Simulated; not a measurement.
Method: DFT PBE, scalar-relativistic, plane waves, PAW. All cells share a 420 eV cutoff and Γ-centred k meshes spaced at most about 0.3 Å⁻¹ (about 0.25 or finer for metals, 2π included). No spin polarisation in the final relaxations.

Temperature and zero-point effects are left out. All come from trial cells, and lower structures may exist.

Question: These unrelaxed guesses for AlB₃Sb₄ are each relaxed within their symmetry. Order them by the energy at which they end, lowest first.
1.

```
Al B Sb
1.0
     5.41927    0.00000    0.00000
     0.00000    5.41927    0.00000
     0.00000    0.00000    5.41927
Al B Sb
1 3 4
Cartesian
  0.0000 0.0000 0.0000
  2.7096 0.0000 2.7096
  2.7096 2.7096 0.0000
  0.0000 2.7096 2.7096
  4.0645 1.3548 1.3548
  4.0645 4.0645 4.0645
  1.3548 1.3548 4.0645
  1.3548 4.0645 1.3548
```

2.

```
Al B Sb
1.0
     3.83200    0.00000    0.00000
     0.00000    3.83200    0.00000
     0.00000    0.00000   10.83854
Al B Sb
1 3 4
Direct
  0.00000 0.00000 0.50000
  0.00000 0.00000 0.00000
  0.50000 0.50000 0.25000
  0.50000 0.50000 0.75000
  0.50000 0.00000 0.12500
  0.00000 0.50000 0.37500
  0.50000 0.00000 0.62500
  0.00000 0.50000 0.87500
```

3.

```
Al B Sb
1.0
     3.82257    0.00000    0.00000
    -1.91128    3.31044    0.00000
     0.00000    0.00000   12.57713
Al B Sb
1 3 4
Direct
  0.66667 0.33333 0.75019
  0.66667 0.33333 0.25019
  0.33333 0.66667 0.00019
  0.33333 0.66667 0.50019
  0.66667 0.33333 0.43736
  0.66667 0.33333 0.93736
  0.33333 0.66667 0.18736
  0.33333 0.66667 0.68736
```

Answer: 2 (ends in P-4m2, 0 meV/atom), 3 (ends in P3m1, 27 meV/atom), 1 (ends in P-43m, 54 meV/atom). Even the lowest end lies +0.35 eV/atom against the elements.

These runs have no spin–orbit coupling, which can matter for Sb. With atoms moved at random, P-4m2 came back. Other cells relaxed within their symmetry can be saddle points. Some candidate types were left out of the draw beforehand, so a known form may be missing.

Run times: 3 of the runs behind this (PBE cell relaxation; inputs of 8 atoms) took 57 s to 1.7 min of wall time each, on one thread of Intel Xeon 6975P-C (Granite Rapids). Launch command: `dft run input.yaml --threads 1 --pin off --max-ram 2560MiB --backend cpu --events-out ev --progress --plain --runs-dir out`. The hosts were shared, so the times are rough. The program was a development build.
